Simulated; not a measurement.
Computed with DFT PBE, scalar-relativistic, plane waves, PAW. All cells share a 420 eV cutoff and Γ-centred k meshes spaced at most about 0.3 Å⁻¹ (about 0.25 or finer for metals, 2π included). No spin polarisation.

All energies are static (0 K, no zero-point motion).

Compare these two cells of Si₂SnSe₂, each relaxed at this level.

A.

```xyz
5
Lattice="4.0852 0.0000 0.0000 -2.0426 3.5379 0.0000 0.0000 0.0000 8.9169" Properties=species:S:1:pos:R:3 pbc="T T T"
Si    0.0000    2.3586    4.1191
Si    2.0426    1.1793    4.7978
Sn    0.0000    0.0000    0.0000
Se    0.0000    2.3586    1.7904
Se    2.0426    1.1793    7.1265
```

B.

```xyz
5
Lattice="4.0105 -4.1687 0.0000 4.0105 4.1687 0.0000 0.0000 0.0000 3.8091" Properties=species:S:1:pos:R:3 pbc="T T T"
Si    4.0105   -1.1428    0.0000
Si    4.0105    1.1428    0.0000
Sn    0.0000    0.0000    0.0000
Se    2.2927    0.0000    1.9046
Se    5.7282    0.0000    1.9046
```

Task: Which form is favoured at zero pressure, and by what margin per atom?

Result: A is lower, by 0.38 eV/atom. A has space group P-3m1 (No. 164), 25.8 Å³/atom and a gap of 0.12 eV on its mesh; B has space group Cmmm (No. 65), 25.5 Å³/atom and no gap. The shortest distance is 2.33 Å (Si–Se) in A and 2.29 Å (Si–Si) in B. A holds Si–Si nets (shortest 2.45 Å); B holds Si–Si pairs (shortest 2.29 Å). In A, Si is surrounded by 1 Se at 2.33 Å and 3 Si at 2.45 Å; Sn has 6 Se at 2.96 Å; Se has 1 Si at 2.33 Å and 3 Sn at 2.96 Å. In B, Si is surrounded by 1 Si at 2.29 Å, 4 Se at 2.81 Å and 1 Sn at 3.03 Å; Sn is surrounded by 4 Se at 2.98 Å and 2 Si at 3.03 Å; Se has 4 Si at 2.81 Å and 2 Sn at 2.98 Å. Both come from invented guesses.

Kohn–Sham gaps at this level usually fall short of measured ones. Cells relaxed within their symmetry can be saddle points.
